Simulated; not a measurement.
## What DFT gives for HfSiPd

```xyz
12
Lattice="6.4250 0.0000 0.0000 0.0000 3.8095 0.0000 0.0000 0.0000 7.3639" Properties=species:S:1:pos:R:3 pbc="T T T"
Si    4.8656    0.9524    4.5825
Si    4.7718    2.8571    0.9006
Si    1.6531    0.9524    6.4633
Si    1.5593    2.8571    2.7813
Hf    0.1651    0.9524    1.3100
Hf    3.0474    2.8571    4.9920
Hf    3.3776    0.9524    2.3719
Hf    6.2599    2.8571    6.0538
Pd    0.9303    0.9524    4.1466
Pd    2.2822    2.8571    0.4647
Pd    4.1428    0.9524    6.8992
Pd    5.4946    2.8571    3.2173
```

The numbers come from plane-wave PAW DFT: PBE, no spin polarisation, 420 eV, 5×9×5 Γ-centred k points, fermi-dirac occupations (width 0.1 eV). Nothing was relaxed.

Question: Is the cell too large or too small?

Answer: The pressure is 16.7 GPa (compression positive), so with the atoms held at these fractions the cell would first expand. The principal stresses 15.2, 15.9, 18.9 GPa differ, so its shape would change too.

Question: Is it stable against the elements?

Answer: -0.88 eV an atom against the elements' usual phases (free molecules for gases, crystals otherwise, with no correction for O₂ or N₂), so it is bound against them; other compounds may still compete. Relaxing would lower it.

Question: Which atom feels the largest force, and which way?

Answer: The largest is on Si2 (and as large on other atoms): 0.31 eV/Å, components (-0.27, 0.00, 0.16). It makes 94° with the line to a nearest neighbour, Pd11 at 2.43 Å.

Question: What happens at the Fermi level?

Answer: It is a metal, with about 1.3 states/eV a cell as the mean within 0.25 eV of the Fermi level, mostly Hf d (59 %), Pd d (19 %) and Si p (17 %).

Question: Which element gives electrons and which takes them?

Answer: Bader charges in e: Hf +1.50, Si -0.48, Pd -1.02. In the mean Hf gives up most and Pd takes most.

Origin: a known structure type with other elements, at an estimated volume, so it need not be a known compound. Caveats: atoms or cell far from equilibrium.

The run behind this (12 atoms in its input) took 3.9 min of wall time on one thread (processor not recorded). The program was a development build.
